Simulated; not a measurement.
Runs of the program on CoP. Symmetry: P4/mmm, No. 123, tetragonal system. Conventional cell: a = 2.739 Å, b = 2.739 Å, c = 2.960 Å, α = 90.00°, β = 90.00°, γ = 90.00°. Co (site symmetry 4/mmm) is surrounded by 8 P at 2.44 Å and 4 Co at 2.74 Å. P (site symmetry 4/mmm) has 8 Co at 2.44 Å and 4 P at 2.74 Å as nearest neighbours. The cell was built by a generator and needn't be a form met in nature.

| task | level | cell | cutoff (eV) | points for each segment of the path | gap on the mesh (eV) | pressure (GPa) | moment (μB) |
| --- | --- | --- | --- | --- | --- | --- | --- |
| single point | r2SCAN0 | as given | 500 | - | none | -8.9 | 0.71 |
| band structure | HSEsol | as given | 420 | 4 | none | -10.4 | 0.84 |
| relaxation of cell and atoms | HSEsol | relaxed | 420 | - | none | 0.0 | (b) |
| single point | r2SCANh | as given | 500 | - | none | (a) | 0.71 |

Alike in all rows: potentials or basis built-in PAW; spin collinear, ferromagnetic start; k mesh 5 × 5 × 5; smearing fermi-dirac 0.05 eV; the mesh is coarse, so values aren't converged.

Task: Estimate the missing entries.

Result: (a) -5.6; (b) 0.64.

Caveats: all runs use coarse meshes; the magnetic or orbital state may not be the lowest; a cell with one magnetic atom can't hold antiferromagnetic order, which such compounds often take; the PAW data sets come from PBE, with cores solved anew for the run's functional, which leaves a small shift of forces and pressure; the thresholds are loose for stress (some runs); the plane-wave basis is chosen anew once the cell has moved, so the energies of steps on either side of that aren't comparable (some runs).

A gap of «none» marks a metal or a gap under the smearing width.

Wall time of the runs with 2 atoms in the input: r2SCAN0 single point, 40 s; r2SCANh single point, 93 s; HSEsol band structure, 2.5 min; HSEsol cell relaxation, 2.7 min. They ran on 2 threads of AMD EPYC 7571 or Arm Neoverse V1. Launch command: `dft run input.yaml --threads 2 --pin off --max-ram 5632MiB --backend cpu --events-out ev --progress --plain --runs-dir out`. Each time covers all that its run computed. The hosts were shared, so the times are rough. The program was a development build.
